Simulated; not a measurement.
What internal relaxation does to the elastic constants of HfSiO

Method: DFT PBE+D3(BJ), scalar-relativistic, plane waves, PAW. Cutoff 420 eV, 12×12×6 k-points (Γ-centred), Fermi-Dirac smearing of 0.15 eV. No spin polarisation.

The cell, relaxed at this level:
```xyz
6
Lattice="3.2764 0.0000 0.0000 0.0000 3.2764 0.0000 0.0000 0.0000 7.1993" Properties=species:S:1:pos:R:3 pbc="T T T"
Hf    0.0000    1.6382    2.2072
Hf    1.6382    0.0000    4.9921
Si    0.0000    0.0000    0.0000
Si    1.6382    1.6382    0.0000
O     0.0000    1.6382    4.3882
O     1.6382    0.0000    2.8111
```

The cell was built by swapping an element in a database structure (itself possibly hypothetical) and relaxing; it need not be the stable form of this composition. In a metal, frequencies and elastic constants depend on the k mesh and the smearing, soft modes and shear constants most. Spin–orbit coupling is left out, which matters for heavy elements. A semilocal functional can close a gap that the real compound has.

Clamped-ion constants (GPa, Voigt order; atoms follow the strain homogeneously):
C11 = 325.9, C12 = 115.9, C13 = 93.3, C22 = 325.9, C23 = 93.3, C33 = 470.8, C44 = 130.8, C55 = 130.8, C66 = 125.5 GPa; the others vanish.

What are the constants once the atoms relax in each strained cell?

## Answers

C11 = 321.4, C12 = 114.1, C13 = 87.8, C22 = 321.4, C23 = 87.8, C33 = 449.9, C44 = 102.3, C55 = 102.3, C66 = 125.5 GPa; the others vanish.
The Voigt shear modulus goes from 132.1 to 119.5 GPa and the Voigt bulk modulus from 192.0 to 185.8 GPa. Relaxation subtracts ΛᵀK⁻¹Λ/V, with Λ the forces that a strain puts on the atoms and K the zone-centre force constants. At a stable cell this can only lower the diagonal constants, and it acts only for strains that share their symmetry with an optical mode; elsewhere, and where the coupling is weak, the constants hardly move.

Cost: 2 runs of about 49 core-minutes in all, on Intel Xeon Processor @ 2.50GHz (Skylake/Cascade Lake), Arm Neoverse V1 (shared hosts).